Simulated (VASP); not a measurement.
# SiC in VASP: further runs

One slab, SiC, is run at these levels: r2SCAN; tasks: single point.

Program: VASP 6.6.1. These are calculated values, not measurements. Logs are shortened: lines on timing, memory, paths and dates and some standing lists are left out, and cuts for length are marked.

## Step 1: The slab as given

The cell holds a slab with vacuum, 2 atoms: a = 3.079 Å, b = 3.079 Å, c = 28.000 Å, α = 90.00°, β = 90.00°, γ = 120.00°.

The cell was built by a generator and needn't be a form met in nature.

## Step 2: Single point, r2SCAN

The input, POSCAR:

```
SiC
1.0
    3.0785447224      0.0000000000      0.0000000000
   -1.5392723612      2.6660979363      0.0000000000
    0.0000000000      0.0000000000     28.0000000000
C Si
1 1
Direct
    0.3333333333      0.6666666667      0.5000000000
    0.6666666667      0.3333333333      0.5000000000
```

The input, INCAR.step1:

```
SYSTEM = SiC
ALGO = Normal
DIPOL = 0.5 0.5 0.500
EDIFF = 1E-4
ENCUT = 520
GGA = PE
IDIPOL = 3
ISMEAR = 0
LASPH = .TRUE.
LCHARG = .FALSE.
LDIPOL = .TRUE.
LREAL = .FALSE.
LWAVE = .TRUE.
NBANDS = 11
NELM = 80
PREC = Accurate
SIGMA = 0.02
```

The input, INCAR.step2:

```
SYSTEM = SiC
ALGO = Normal
DIPOL = 0.5 0.5 0.500
EDIFF = 1E-7
ENCUT = 520
IDIPOL = 3
ISIF = 2
ISMEAR = 0
ISTART = 1
LASPH = .TRUE.
LCHARG = .FALSE.
LDIPOL = .TRUE.
LMIXTAU = .TRUE.
LREAL = .FALSE.
LWAVE = .FALSE.
METAGGA = R2SCAN
NBANDS = 11
NELM = 80
PREC = Accurate
SIGMA = 0.02
```

The input, KPOINTS:

```
k-points
0
G
  9 9 1
  0 0 0
```

Potentials or basis: VASP PAW PBE potentials, release 64 (C, Si).

Command:

```bash
$ cat potpaw_PBE.64/C/POTCAR potpaw_PBE.64/Si/POTCAR > POTCAR
$ cp INCAR.step1 INCAR
$ mpirun -np 1 vasp_std > vasp.out
$ cp INCAR.step2 INCAR
$ mpirun -np 1 vasp_std > vasp.out
```

OUTCAR:

```text
SYSTEM = SiC
   EDIFF = 1E-7
   ENCUT = 520
   ISIF = 2
   ISMEAR = 0
   ISTART = 1
   LASPH = .TRUE.
   LREAL = .FALSE.
   METAGGA = R2SCAN
   NELM = 80
   PREC = Accurate

 ion  position               nearest neighbor table
   1  0.333  0.667  0.500-   2 1.78   2 1.78   2 1.78
   2  0.667  0.333  0.500-   1 1.78   1 1.78   1 1.78

  LATTYP: Found a hexagonal cell.
 ALAT       =     3.0785447224
 C/A-ratio  =     9.0952065098

  Lattice vectors:

 A1 = (   3.0785447224,   0.0000000000,   0.0000000000)
 A2 = (  -1.5392723612,   2.6660979363,   0.0000000000)
 A3 = (   0.0000000000,   0.0000000000,  28.0000000000)

Analysis of symmetry for initial positions (statically):
=====================================================================
 Subroutine PRICEL returns:
 Original cell was already a primitive cell.

 Routine SETGRP: Setting up the symmetry group for a
 hexagonal supercell.

 Subroutine GETGRP returns: Found 12 space group operations
 (whereof 12 operations were pure point group operations)
 out of a pool of 24 trial point group operations.

The static configuration has the point symmetry D_3h.

Analysis of symmetry for dynamics (positions and initial velocities):
=====================================================================
 Subroutine PRICEL returns:
 Original cell was already a primitive cell.

 Routine SETGRP: Setting up the symmetry group for a
 hexagonal supercell.

 Subroutine GETGRP returns: Found 12 space group operations
 (whereof 12 operations were pure point group operations)
 out of a pool of 24 trial point group operations.

The dynamic configuration has the point symmetry D_3h.

 Subroutine INISYM returns: Found 12 space group operations
 (whereof 12 operations are pure point group operations),
 and found     1 'primitive' translations

----------------------------------------------------------------------------------------

                                     Primitive cell

  volume of cell :     229.8156

  direct lattice vectors                    reciprocal lattice vectors
     3.078544722  0.000000000  0.000000000     0.324828804  0.187539997  0.000000000
    -1.539272361  2.666097936  0.000000000     0.000000000  0.375079995  0.000000000
     0.000000000  0.000000000 28.000000000     0.000000000  0.000000000  0.035714286

  length of vectors
     3.078544722  3.078544722 28.000000000     0.375079995  0.375079995  0.035714286

  position of ions in fractional coordinates (direct lattice)
     0.333333333  0.666666667  0.500000000
     0.666666667  0.333333333  0.500000000

  ion indices of the primitive-cell ions
   primitive index   ion index
                 1           1
                 2           2

----------------------------------------------------------------------------------------

 KPOINTS: k-points

Automatic generation of k-mesh.
 Grid dimensions read from file:
 generate k-points for:    9    9    1

 Generating k-lattice:

  Cartesian coordinates                     Fractional coordinates (reciprocal lattice)
     0.036092089  0.020837777  0.000000000     0.111111111 -0.000000000  0.000000000
     0.000000000  0.041675555  0.000000000     0.000000000  0.111111111  0.000000000
     0.000000000  0.000000000  0.035714286     0.000000000  0.000000000  1.000000000

  Length of vectors
     0.041675555  0.041675555  0.035714286

  Shift w.r.t. Gamma in fractional coordinates (k-lattice)
     0.000000000  0.000000000  0.000000000

 Subroutine IBZKPT returns following result:
 ===========================================

 Found     12 irreducible k-points:

 Following reciprocal coordinates:
            Coordinates               Weight
  0.000000  0.000000  0.000000      1.000000
  0.111111  0.000000  0.000000      6.000000
  0.222222 -0.000000  0.000000      6.000000
  0.333333  0.000000  0.000000      6.000000
  0.444444 -0.000000  0.000000      6.000000
  0.111111  0.111111  0.000000      6.000000
  0.222222  0.111111  0.000000     12.000000
  0.333333  0.111111  0.000000     12.000000
  0.444444  0.111111  0.000000      6.000000
  0.222222  0.222222  0.000000      6.000000
  0.333333  0.222222  0.000000     12.000000
  0.333333  0.333333  0.000000      2.000000
   k-points           NKPTS =     12   k-points in BZ     NKDIM =     12   number of bands    NBANDS=     11
   number of dos      NEDOS =    301   number of ions     NIONS =      2
   total plane-waves  NPLWV = 120960
   dimension x,y,z NGX =    24 NGY =   24 NGZ =  210
   dimension x,y,z NGXF=    48 NGYF=   48 NGZF=  420
   ions per type =               1   1
   NGX,Y,Z   is equivalent  to a cutoff of  12.96, 12.96, 12.47 a.u.
   NGXF,Y,Z  is equivalent  to a cutoff of  25.92, 25.92, 24.94 a.u.
 SYSTEM =  SiC
   PREC   = accura    normal or accurate (medium, high low for compatibility)
   ISTART =      1    job   : 0-new  1-cont  2-samecut
   ICHARG =      0    charge: 1-file 2-atom 10-const
   ISPIN  =      1    spin polarized calculation?
   LNONCOLLINEAR =      F non collinear calculations
   LSORBIT =      F    spin-orbit coupling
   LASPH  =      T    aspherical Exc in radial PAW
   ENCUT  =  520.0 eV  38.22 Ry    6.18 a.u.   5.72  5.72 52.06*2*pi/ulx,y,z
   NELM   =     80;   NELMIN=  2; NELMDL=  0     # of ELM steps
   EDIFF  = 0.1E-06   stopping-criterion for ELM
   LREAL  =      F    real-space projection
   EDIFFG = 0.1E-05   stopping-criterion for IOM
   NSW    =      0    number of steps for IOM
   IBRION =     -1    ionic relax: 0-MD 1-quasi-New 2-CG
   NFREE  =      0    steps in history (QN), initial steepest desc. (CG)
   ISIF   =      2    stress and relaxation
   ISYM   =      2    0-nonsym 1-usesym 2-fastsym
   POTIM  = 0.5000    time-step for ionic-motion
   TEBEG  =    0.0;   TEEND  =   0.0 temperature during run
   PSTRESS=    0.0 pullay stress
   NELECT =       8.0000    total number of electrons
   NUPDOWN=      -1.0000    fix difference up-down
   EMIN   =  10.00;   EMAX   =-10.00  energy-range for DOS
   EFERMI =   0.00;   METHOD = LEGACY
   ISMEAR =     0;   SIGMA  =   0.02  broadening in eV -4-tet -1-fermi 0-gaus
   EFERMI_NEDOS =   21; number of points for ismear=-14 and -15
   IALGO  =     38    algorithm
   IMIX   =      4    mixing-type and parameters
     AMIX     =   0.40;   BMIX     =  1.00
     AMIX_MAG =   1.60;   BMIX_MAG =  1.00
  volume/ion in A,a.u.               =     114.91       775.44
  Fermi-wavevector in a.u.,A,eV,Ry     =   0.534538  1.010130  3.887599  0.285730
  Thomas-Fermi vector in A             =   1.558989
   LORBIT       =      0    0 simple, 1 ext, 2 COOP (PROOUT), +10 PAW based schemes
   METAGGA = R2SCAN    functional components
   LHFCALC =     F    Hartree Fock is set to
   AEXX    =    0.0000 exact exchange contribution
   IVDW    =     0    specifies the selected vdW correction
   LEPSILON=     F    determine dielectric tensor
   LRPA    =     F    only Hartree local field effects (RPA)
 non-spin polarized calculation
 Gauss-broadening in eV      SIGMA  =   0.02
  energy-cutoff  :      520.00
  volume of cell :      229.82
 maximum number of plane-waves:      6208
 NGX is ok and might be reduce to    24
   NGX = 11   NGY = 11   NGZ =105

 dipolmoment           0.000000      0.000000      0.000000 electrons x Angstroem

 number of electron       8.0000000 magnetization

 dipolmoment           0.000000      0.000000     -0.000000 electrons x Angstroem

 Free energy of the ion-electron system (eV)
  ---------------------------------------------------
  ext. energy  EPLUGINS =         0.00000000
  ---------------------------------------------------
  free energy    TOTEN  =       -18.20614272 eV

  energy without entropy =      -18.20614272  energy(sigma->0) =      -18.20614272

 E-fermi :  -3.8994     XC(G=0):  -1.5387

 val. band max:       -3.9957878508   @ k =   0.3333   0.3333   0.0000
 cond. band min:      -1.0927256266   @ k =   0.3333   0.3333   0.0000
 fundamental gap:      2.9030622242
 Fermi energy:        -3.8993954111

 k-point     1 :       0.0000    0.0000    0.0000
  band No.  band energies     occupation
      1     -18.5035      2.00000
      2      -7.9936      2.00000
      3      -5.3683      2.00000
      4      -5.3683      2.00000
      5      -0.5156      0.00000
      6       1.1343      0.00000
      7       1.2467      0.00000
      8       1.7122      0.00000
      9       1.7269      0.00000
     10       2.5884      0.00000
     11       2.7360      0.00000

 k-point     2 :       0.1111    0.0000    0.0000
  band No.  band energies     occupation
      1     -18.2903      2.00000
      2      -7.7665      2.00000
      3      -6.2463      2.00000
      4      -5.6109      2.00000
      5      -0.1898      0.00000
      6       1.3789      0.00000
      7       1.5093      0.00000
      8       1.9599      0.00000
      9       1.9964      0.00000
     10       2.8440      0.00000
     11       2.9630      0.00000

 k-point     3 :       0.2222   -0.0000    0.0000
  band No.  band energies     occupation
      1     -17.6659      2.00000
      2      -8.1553      2.00000
      3      -7.0998      2.00000
      4      -6.1412      2.00000
      5       0.4837      0.00000
      6       1.9887      0.00000
      7       2.2415      0.00000
      8       2.4215      0.00000
      9       2.6135      0.00000
     10       2.9792      0.00000
     11       3.2881      0.00000
[... 99 lines left out ...]
 k-point    11 :       0.3333    0.2222    0.0000
  band No.  band energies     occupation
      1     -15.2513      2.00000
      2     -11.4916      2.00000
      3      -9.0467      2.00000
      4      -4.4594      2.00000
      5      -0.7857      0.00000
      6       3.0617      0.00000
      7       4.1817      0.00000
      8       4.8003      0.00000
      9       6.1902      0.00000
     10       6.2324      0.00000
     11       6.4971      0.00000

 k-point    12 :       0.3333    0.3333    0.0000
  band No.  band energies     occupation
      1     -14.8715      2.00000
      2     -11.4723      2.00000
      3      -9.8965      2.00000
      4      -3.9958      2.00000
      5      -1.0927      0.00000
      6       3.4303      0.00000
      7       3.9414      0.00000
      8       5.5785      0.00000
      9       7.2487      0.00000
     10       8.0939      0.00000
     11       8.1179      0.00000

------------------------ aborting loop because EDIFF is reached ----------------------------------------

 vacuum level on the upper side and lower side of the slab       (xc-potential included)        -0.004        -0.004

  FORCE on cell =-STRESS in cart. coord.  units (eV):
  Direction    XX          YY          ZZ          XY          YZ          ZX
  --------------------------------------------------------------------------------------
  -------------------------------------------------------------------------------------
  Total       -0.0618536     -0.0618536     -0.0058203      0.0000000     -0.0000000     -0.0000000
  in kB       -0.4312171     -0.4312171     -0.0405770      0.0000000     -0.0000000     -0.0000000
  external PRESSURE =      -0.3010037 kB  Pullay stress =       0.0000000 kB

 VOLUME and BASIS-vectors are now :
 -----------------------------------------------------------------------------
  energy-cutoff  :      520.00
  volume of cell :      229.82
      direct lattice vectors                 reciprocal lattice vectors
     3.078544722  0.000000000  0.000000000     0.324828804  0.187539997  0.000000000
    -1.539272361  2.666097936  0.000000000     0.000000000  0.375079995  0.000000000
     0.000000000  0.000000000 28.000000000     0.000000000  0.000000000  0.035714286

 POSITION                                       TOTAL-FORCE (eV/Angst)
 -----------------------------------------------------------------------------------
     -0.00000      1.77740     14.00000         0.000000      0.000000      0.000000
      1.53927      0.88870     14.00000        -0.000000      0.000000      0.000000
 -----------------------------------------------------------------------------------
    total drift:                                0.000000     -0.000000     -0.000000

  FREE ENERGIE OF THE ION-ELECTRON SYSTEM (eV)
  ---------------------------------------------------
  free  energy   TOTEN  =       -18.2061427152 eV

  energy  without entropy=      -18.2061427152  energy(sigma->0) =      -18.20614272

 vacuum level on the upper side and lower side of the slab         1.186         1.186
```

Run time: 2.3 min. Hardware: 1 thread of Intel Xeon Platinum 8488C (Sapphire Rapids), shared host; peak memory 0.38 GiB.

What came out:

| Property | Result |
| --- | --- |
| Free energy | -18.2061 eV |
| Band gap on the k mesh | 2.90 eV, direct |

Levels at points of the mesh, in eV from the valence-band top:
| k point | band 2 | band 3 | band 4 | band 5 | band 6 | band 7 |
| --- | --- | --- | --- | --- | --- | --- |
| (0.00, 0.00, 0.00) | -4.00 | -1.37 | -1.37 | 3.48 | 5.13 | 5.24 |

Caveat: the PAW data sets were made with another functional, which shifts forces and pressure a little. r2SCAN opens gaps a little over a GGA but as a rule still falls short of measured ones.

## Step 3: Single point, r2SCAN

The input, POSCAR:

```
SiC
1.0
    3.0785447224      0.0000000000      0.0000000000
   -1.5392723612      2.6660979363      0.0000000000
    0.0000000000      0.0000000000     28.0000000000
C Si
1 1
Direct
    0.3333333333      0.6666666667      0.4999999266
    0.6666666667      0.3333333333      0.5000000734
```

The input, INCAR.step1:

```
PREC = Accurate
ENCUT = 520
ISMEAR = 0
SIGMA = 0.02
LREAL = F
LASPH = T
NELM = 80
LDIPOL = T
IDIPOL = 3
DIPOL = 0.5 0.5 0.500
NBANDS = 11
GGA = PE
ALGO = Normal
EDIFF = 1E-4
LWAVE = T
LCHARG = F
```

The input, INCAR.step2:

```
PREC = Accurate
ENCUT = 520
EDIFF = 1E-7
ISMEAR = 0
SIGMA = 0.02
LREAL = F
LASPH = T
NELM = 80
ALGO = Normal
ISIF = 2
LWAVE = F
LCHARG = T
LDIPOL = T
IDIPOL = 3
DIPOL = 0.5 0.5 0.500
METAGGA = R2SCAN
LMIXTAU = T
LELF = T
LVHAR = T
LVACPOTAV = T
NBANDS = 11
ISTART = 1
```

The input, KPOINTS:

```
regular mesh
0
Gamma
  9 9 1
```

Potentials or basis: VASP PAW PBE potentials, release 64 (C, Si).

Command:

```bash
$ cat potpaw_PBE.64/C/POTCAR potpaw_PBE.64/Si/POTCAR > POTCAR
$ cp INCAR.step1 INCAR
$ mpirun -np 1 vasp_std > vasp.out
$ cp INCAR.step2 INCAR
$ mpirun -np 1 vasp_std > vasp.out
```

Run time: 2.2 min. Hardware: 1 thread of Intel Xeon Platinum 8488C (Sapphire Rapids), shared host; peak memory 0.38 GiB.

It converged, with:

```
Free energy                            : -18.2061 eV
Band gap on the k mesh                 : 2.90 eV, direct
Ionisation potential of the upper face : 5.18 eV
```

Levels at points of the mesh, in eV from the valence-band top:
| k point | band 2 | band 3 | band 4 | band 5 | band 6 | band 7 |
| --- | --- | --- | --- | --- | --- | --- |
| (0.00, 0.00, 0.00) | -4.00 | -1.37 | -1.37 | 3.48 | 5.13 | 5.24 |

Caveat: the PAW data sets were made with another functional, which shifts forces and pressure a little. r2SCAN opens gaps a little over a GGA but as a rule still falls short of measured ones.
